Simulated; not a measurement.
The calculation used an electronic-structure code, DFT PBE, scalar-relativistic, plane waves, PAW. Several structures of Rb₂PbO₂ from a search were relaxed, and the powder pattern of one of them was computed from 10° to 70° in 2θ (λ = 1.5406 Å).

Cu Kα1 powder pattern (kinematic, no thermal factors).
```
2θ (°)  relative intensity
 22.98                  14
 26.53                   8
 27.64                  82
 30.74                 100
 30.80                  23
 35.37                  60
 38.77                   3
 41.09                  10
 46.83                  30
 47.52                  18
 47.60                  27
 52.78                  10
 54.62                   1
 54.73                  20
 55.24                  13
 55.39                   2
 57.07                  18
 57.10                  25
 60.03                  13
 62.37                   5
 62.43                   8
 64.03                   3
 64.16                   4
 68.99                   9
```

Question: Which structure gives it?
A.

```
Rb Pb O
1.0
     4.44432    0.00000    0.00000
    -2.22216    3.84890    0.00000
     0.00000    0.00000   16.08090
Rb Pb O
4 2 4
Direct
  0.33333 0.66667 0.19070
  0.66667 0.33333 0.69070
  0.33333 0.66667 0.87065
  0.66667 0.33333 0.37065
  0.00000 0.00000 0.51478
  0.00000 0.00000 0.01478
  0.33333 0.66667 0.46134
  0.66667 0.33333 0.96134
  0.00000 0.00000 0.14686
  0.00000 0.00000 0.64686
```

B.

```
Rb Pb O
1.0
     2.98914   -3.43861    0.00000
     2.98914    3.43861    0.00000
     0.00000    0.00000   13.74119
Rb Pb O
4 2 4
Direct
  0.27901 0.72099 0.41938
  0.72099 0.27901 0.91938
  0.27901 0.72099 0.08062
  0.72099 0.27901 0.58062
  0.15001 0.84999 0.75000
  0.84999 0.15001 0.25000
  0.32914 0.67086 0.62478
  0.67086 0.32914 0.12478
  0.67086 0.32914 0.37522
  0.32914 0.67086 0.87522
```

C.

```
Rb Pb O
1.0
     3.87699    0.00000    0.00000
    -1.93850    3.35757    0.00000
     0.00000    0.00000   11.60233
Rb Pb O
2 1 2
Cartesian
  0.0000 2.2384 2.9225
  1.9385 1.1192 8.6799
  0.0000 0.0000 0.0000
  0.0000 2.2384 10.1776
  1.9385 1.1192 1.4248
```

Answer: C. Its strongest line, at 2θ = 30.74°, has d = λ/(2 sin θ) = 2.906 Å and is the (1 0 2) reflection of the conventional P-3m1 cell with a = 3.877 Å, c = 11.602 Å. The others have their strongest lines at 25.6° (P6_3mc); 27.7° (Cmcm). In energy it lies 149 meV/atom above the lowest of those shown.

These are computed cells and needn't be stable.

Cost: 3 of the runs behind this (PBE cell relaxation; inputs of 5 to 10 atoms) took 44 s to 3.7 min of wall time each, on one thread of Arm Neoverse V2. Launch command: `dft run input.yaml --threads 1 --pin off --max-ram 2560MiB --backend cpu --events-out ev --progress --plain --runs-dir out`. The hosts were shared, so the times are rough. The program was a development build.
